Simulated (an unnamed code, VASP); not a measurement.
# Cross-check of Ti (free-standing triangular Ti monolayer, spacing 2.74 A) between VASP and the unnamed code, part 2 of 2

Aim: how closely do two programs agree when they are given the same cell, functional and k mesh? The cell is taken from a series of runs on this material, whose earlier steps may have relaxed, scaled, displaced or heated it; both programs get it as it stands.

VASP 6.6.1 and the unnamed code.

So far: Set-up; the unnamed code: single point, PBE, pair 1; VASP: single point, PBE, pair 1; Side by side; the unnamed code: single point, PBE, pair 2.

### Step 6. VASP: single point, PBE, pair 2

Level of this step: PBE, spin-polarised from a ferromagnetic start; plane waves and PAW (Ti_sv) (VASP).

The same cell, functional, mesh and smearing now go to VASP, with its own data sets.

The input, INCAR:

```
SYSTEM = Ti
PREC = Accurate
ENCUT = 400
EDIFF = 1E-06
NELM = 200
ISMEAR = -1
SIGMA = 0.1
LREAL = .FALSE.
ALGO = Normal
GGA = PE
NBANDS = 13
ISPIN = 2
MAGMOM = 0.07
LASPH = .TRUE.
LMAXMIX = 4
LORBIT = 11
LWAVE = .FALSE.
LCHARG = .FALSE.
ISIF = 2
NUPDOWN = 0.136
GGA_COMPAT = .FALSE.
KPAR = 2
```

The input, POSCAR:

```
Ti
1.0
    2.7400000000      0.0000000000      0.0000000000
   -1.3700000000      2.3729100000      0.0000000000
    0.0000000000      0.0000000000     14.0000000000
Ti
1
Direct
    0.0000000000      0.0000000000      0.5000000000
```

The input, KPOINTS:

```
Automatic mesh
0
Gamma
23 23 1
0 0 0
```

The projector-augmented-wave data sets are Ti_sv (PBE family, release 64).

The run is started by

```bash
> mpirun -np 2 vasp_std
```

Numbers of over 12 decimals in the logs are rounded to 6 here.

Log:

```text
[... set-up lines as in an earlier step ...]
 entering main loop
       N       E                     dE             d eps       ncg     rms          rms(c)
DAV:   1     0.614254640457E+02    0.61425E+02   -0.61583E+03  3584   0.627E+02
DAV:   2     0.249090735460E+01   -0.58935E+02   -0.56622E+02  3445   0.190E+02
DAV:   3    -0.620315943262E+01   -0.86941E+01   -0.85344E+01  5035   0.558E+01
DAV:   4    -0.649271265055E+01   -0.28955E+00   -0.28913E+00  3466   0.102E+01
[...]
DAV:  18    -0.597663195455E+01   -0.47790E-04   -0.37683E-06  3122   0.546E-03    0.140E-03
DAV:  19    -0.597664334673E+01   -0.11392E-04   -0.81196E-07  3102   0.296E-03    0.468E-04
DAV:  20    -0.597664429127E+01   -0.94454E-06   -0.27384E-08  2687   0.884E-04
   1 F= -.59766443E+01 E0= -.59263480E+01  d E =-.100593E+00  mag=     0.1360
```

Parts of OUTCAR (step 6):

```text
  Total       -0.7034749     -0.7034751     -0.0946782      0.0000000     -0.0000000      0.0000000
  in kB      -12.3822432    -12.3822473     -1.6664822      0.0000000     -0.0000000      0.0000000
  external PRESSURE =      -8.8103242 kB  Pullay stress =       0.0000000 kB

  FREE ENERGIE OF THE ION-ELECTRON SYSTEM (eV)
  ---------------------------------------------------
  free  energy   TOTEN  =        -5.9766442913 eV

  energy  without entropy=       -5.8760517688  energy(sigma->0) =       -5.92634803

 magnetization (x)
# of ion       s       p       d       tot
------------------------------------------
    1        0.001   0.007   0.057   0.066

[... 2 parts as in an earlier step ...]

[... 2 further parts left out ...]
[key lines of the parts left out:]
E-fermi :  -1.7833
```

### Step 7. Comparison

The two programs side by side:

```tsv
quantity	unnamed code	VASP	difference
total moment, fixed by the input (μB)	0.14	0.14	0.00
moment on Ti1 (μB)	0.07	0.07	0.00
```

Where the cell holds vacuum, a pressure given here is an average over it and none of the material.

### Step 8. The unnamed code: single point, PBE, pair 3

With cell and atoms fixed, the geometry can't cause a difference; cores, projectors, grids and the points listed under the comparison can.

The cell is taken from a series of runs on this material, whose earlier steps may have relaxed, scaled, displaced or heated it; both programs get it as it stands.

The input, input.yaml:

```yaml
crystal:
  lattice:
    - [2.74, 0.0, 0.0]
    - [-1.37, 2.37291, 0.0]
    - [0.0, 0.0, 14.0]
  atoms:
    - { symbol: Ti, position: [0.0, 0.0, 0.5], spin: 0.273 }
magnetization:
  spin_polarized: true
  initial_magnetization: 0.273
  spin_locking: { lock_magnetization: hard }
kpoints:
  mp_grid: { grid: [23, 23, 1] }
hamiltonian:
  xc: pbe
scf:
  occupations: { method: fermi_dirac, width: 0.1 }
  max_iter: 120
  convergence: { dr2_threshold: 1.0e-08 }
basis:
  ecutwfc: 420.0
```

The run is started by

```bash
> dft run input.yaml --threads 1 --pin off --max-ram 3072MiB --backend cpu --events-out ev --progress --plain --runs-dir out
```

Log:

```text
[...]
Crystal: 1 atoms, lattice volume = 91.025 Å³
Basis set: ecut = 420 eV, 1793 PW (Γ)
Bands: 11, of which v1, the nominal top of the filled ones, is band 6 counted from 1 (5 counted from 0)
Symmetry: 24 space group operations
[...]
k-points: 56 of 529
[...]
Starting moments: Σ|m| = 0.273 μB on 1 of 1 site
[...]
Magnetization: 0.2730 μB (6.1365 up, 5.8635 down)
Absolute magnetization: 0.2730 μB (∫|ρ↑−ρ↓|, with the PAW one-centre terms)
[...]
Per-site moments (μB) at R_I (Å): [(0.133606, 1.130250)]
Free energy (F): -2497.809065 eV
[...]
Internal energy: -2497.709700 eV  (E = F + TS)
E sigma→0 (E₀):  -2497.759383 eV
Entropy (-TS):   -0.099364 eV (-99.364 meV/atom)
Fermi energy:    -0.836940 (↑ -0.840567, ↓ -0.833313) eV
[...]
[key lines of the parts left out:]
SCF converged after 12 iterations
```

Wall time 7.2 s (1 thread of Arm Neoverse V1, shared host); peak memory 0.38 GiB.

### Step 9. VASP: single point, PBE, pair 3

The same cell, functional, mesh and smearing now go to VASP, with its own data sets.

INCAR, as its differences from that of step 6:

```diff
@@ -12,3 +12,3 @@
 ISPIN = 2
-MAGMOM = 0.07
+MAGMOM = 0.13
 LASPH = .TRUE.
@@ -19,3 +19,3 @@
 ISIF = 2
-NUPDOWN = 0.136
+NUPDOWN = 0.273
 GGA_COMPAT = .FALSE.
```

POSCAR is that of step 6.

KPOINTS is that of step 6.

The run is started by

```bash
> mpirun -np 2 vasp_std
```

Log:

```text
[... set-up lines as in an earlier step ...]
 entering main loop
       N       E                     dE             d eps       ncg     rms          rms(c)
DAV:   1     0.614431137089E+02    0.61443E+02   -0.61589E+03  3584   0.627E+02
DAV:   2     0.245887841207E+01   -0.58984E+02   -0.56650E+02  3463   0.189E+02
DAV:   3    -0.620015526001E+01   -0.86590E+01   -0.85006E+01  5015   0.558E+01
DAV:   4    -0.648977253024E+01   -0.28962E+00   -0.28915E+00  3491   0.102E+01
[...]
DAV:  19    -0.597703718946E+01   -0.24052E-04   -0.26426E-06  2989   0.389E-03    0.587E-04
DAV:  20    -0.597703871048E+01   -0.15210E-05   -0.88576E-08  2706   0.140E-03    0.341E-04
DAV:  21    -0.597703933573E+01   -0.62525E-06   -0.34102E-08  2477   0.657E-04
   1 F= -.59770393E+01 E0= -.59274131E+01  d E =-.992526E-01  mag=     0.2730
```

Parts of OUTCAR (step 9):

```text
  Total       -0.6940222     -0.6940225     -0.0948231      0.0000000      0.0000000      0.0000000
  in kB      -12.2158616    -12.2158657     -1.6690333      0.0000000      0.0000000      0.0000000
  external PRESSURE =      -8.7002535 kB  Pullay stress =       0.0000000 kB

  FREE ENERGIE OF THE ION-ELECTRON SYSTEM (eV)
  ---------------------------------------------------
  free  energy   TOTEN  =        -5.9770393357 eV

  energy  without entropy=       -5.8777867751  energy(sigma->0) =       -5.92741306

 magnetization (x)
# of ion       s       p       d       tot
------------------------------------------
    1        0.003   0.014   0.118   0.134

[... 3 parts as in an earlier step ...]

[... 1 further part left out ...]
[key lines of the parts left out:]
E-fermi :  -1.7947
```

### Step 10. Side by side

Compared:

```tsv
quantity	unnamed code	VASP	difference
total moment, fixed by the input (μB)	0.27	0.27	0.00
moment on Ti1 (μB)	0.13	0.13	0.00
```

Where the cell holds vacuum, a pressure given here is an average over it and none of the material.

### Step 11. Summary of results

| Quantity | Value |
| --- | --- |
| difference in total moment (single point, PBE, pair 1) | 0.14 μB |
| difference in moment on Ti1 (single point, PBE, pair 2) | -0.0010 μB |
| difference in total moment, fixed by the input (single point, PBE, pair 3) | 0 μB |

What this shows: The difference in total moment is 0.14 μB (single point, PBE, pair 1). Pairs 1 and 2 hold one cell, so they aren't independent. 5 further pairs of this series are not shown here. Such differences can come from data sets, numerical settings and the points named under the comparisons, not from the functional's error against experiment.

[Lines on the potential files, build, host, timing and source positions are cut from VASP's logs without a mark.]

[Logs are printed without paths, hosts, clocks, repeated set-up lines and the standing remarks that a program may print on its own settings, such as how far it seeks lower states.]

[Hosts, paths, dates, database ids (printed as entryN), source tags and the programs' standing remarks are cut or masked in the printed files.]

[VASP runs that did not converge can be left out without a line of their own.]
